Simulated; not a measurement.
A generator proposed this cell of MgCl4.

This is a two-dimensional sheet: the third axis spans vacuum and isn't periodic.

```cif
data_structure
_symmetry_space_group_name_H-M 'P 1'
_symmetry_Int_Tables_number 1
_cell_length_a 5.5628
_cell_length_b 5.5628
_cell_length_c 17.0000
_cell_angle_alpha 90.000
_cell_angle_beta 90.000
_cell_angle_gamma 90.000
_cell_volume 526.06
loop_
_atom_site_label
_atom_site_type_symbol
_atom_site_fract_x
_atom_site_fract_y
_atom_site_fract_z
_atom_site_occupancy
Mg1 Mg 0.00000 0.50000 0.50000 1
Cl1 Cl 0.75000 0.25000 0.57829 1
Cl2 Cl 0.25000 0.75000 0.57829 1
Cl3 Cl 0.25000 0.25000 0.42171 1
Cl4 Cl 0.75000 0.75000 0.42171 1
```

Computed with an electronic-structure code, DFT PBE, scalar-relativistic, plane waves, PAW. Cutoff 420 eV; k points 4×4×1 on the computed 5-atom cell (Γ-centred); Gaussian smearing, width 0.10 eV; no spin polarisation.

Energies over the elements count from the elements' standard structures at the same level (Cl₂ as a molecule), with no fitted energy shifts.

Problem. How far from equilibrium is it?

Solution. The largest force is 0.13 eV/Å, and the energy is −0.58 eV/atom against the elements. The shortest distance is 2.37 Å.

Problem. Is it a good guess?

Solution. A fair one: relaxing gains about 0.15 eV/atom (the start's value is from the coarse mesh, so the gain is rough) in 16 ionic steps and ends at −0.73 eV/atom on the finer mesh. The symmetry stays p-42m (No. 57). The area per atom shrinks by 37.3 %, from 6.2 to 3.9 Å². The shortest distance goes from 2.37 Å (Mg–Cl) to 2.36 Å (Mg–Cl). In-plane cell: a = 4.405 Å, b = 4.405 Å, γ = 90.0°, thickness 3.45 Å between the outermost nuclei. Mg at height 1.72 Å has 4 Cl at 2.36 Å; Cl at height 3.45 Å has 1 Mg at 2.36 Å.

The last run used an 8×8×1 mesh for its 5-atom cell and Gaussian smearing of 0.10 eV. No dispersion correction is applied, so the spacing and binding between layers, chains or molecules are poorly described. The cell is a metal run without spin; a magnetic state may lie lower. The relaxation can't lower the symmetry of the start, and the grade says only how near the guess is to its own end. A structure relaxed within its symmetry needn't be a true minimum.

Wall time of the runs with 5 atoms in the input, where recorded: PBE single point, 20 s; PBE cell relaxation (2 runs), 2.5 to 4.4 min each. They ran on one thread of Arm Neoverse N1. Launch command: `dft run input.yaml --threads 1 --pin off --max-ram 2560MiB --backend cpu --events-out ev --progress --plain --runs-dir out`. This isn't a like-for-like benchmark. The hosts were shared, and the program was a development build.
